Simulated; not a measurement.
Level of theory: DFT PBE, scalar-relativistic, plane waves, PAW. Cutoff 420 eV, Γ-centred meshes of about 0.25 Å⁻¹ or finer for metals and 0.3 Å⁻¹ for insulators (2π included), Gaussian smearing. Collinear spin where magnetic atoms keep a moment.

These are static total energies at zero pressure.

Two relaxed structures of SiO₃:

A. (ferromagnetic moments up to 0.4 μB)

```
Si O
1.0
     3.47828    0.00000    0.00000
     0.00000    3.47828    0.00000
     0.00000    0.00000    3.47828
Si O
1 3
Direct
  0.00000 0.00000 0.00000
  0.00000 0.50000 0.00000
  0.00000 0.00000 0.50000
  0.50000 0.00000 0.00000
```

B. (no moments)

```
Si O
1.0
     5.38032    0.00000    0.00000
     0.00000    5.78612    1.74856
     0.00000   -5.78612    1.74856
Si O
2 6
Cartesian
  4.0352 -0.8965 3.1166
  1.3451 0.8965 3.1166
  4.0352 -1.2580 1.3945
  4.0352 3.3782 2.1336
  1.3451 1.2580 1.3945
  1.3451 -3.3782 2.1336
  0.0000 0.0000 3.0808
  2.6902 0.0000 3.0808
```

Task: Which would you expect to be lower, and how large is the difference?

Result: B is lower, by 134 meV/atom. A has the ReO3 type, space group Pm-3m (No. 221), 10.5 Å³/atom and no gap on its mesh; B has space group Ama2 (No. 40), 13.6 Å³/atom and a gap of 2.77 eV. Counting O atoms around Si (those within 1.25 times the shortest such distance or 1.15 times the sum of covalent radii), A has Si 6 and B has Si 5. B holds O–O pairs (shortest 1.53 Å, as in peroxide); in A the shortest O–O distance is 2.46 Å. Their magnetic states differ too. In A, Si is surrounded by 6 O at 1.74 Å; O has 2 Si at 1.74 Å. In B, around Si lie 5 O at 1.62–1.81 Å; O on a site of symmetry m has 1 O at 1.53 Å and 2 Si at 1.76–1.81 Å; O on a second site of symmetry m has 1 O at 1.53 Å and 1 Si at 1.69 Å; 1 more site not described. Both come from trial cells of a structure search, whose lowest cell (Cc, 13.2 Å³/atom) lies 0.50 eV/atom below the lower of the two. The part of the Crystallography Open Database at hand lists SiO3 in space group No. 2, which no cell shown has.

Weakly bound directions are ill-defined at this level, which has no dispersion term (Ama2), and this can change margins and order among such cells. Kohn–Sham gaps at this level usually fall short of measured ones. Another magnetic order may lie lower. Cells relaxed within their symmetry can be saddle points. Some types were kept out of the candidates beforehand, so the set may lack a known form.

Time and hardware: 3 of the runs behind this (PBE cell relaxation; inputs of 4 to 16 atoms) took 14 s to 2 min of wall time each, on 1 to 4 threads of AMD EPYC 9R45 (Zen 5). Launch command of the longest: `dft run input.yaml --threads 1 --pin off --max-ram 2560MiB --backend cpu --events-out ev --progress --plain --runs-dir out`. The hosts were shared, and the program was a development build.
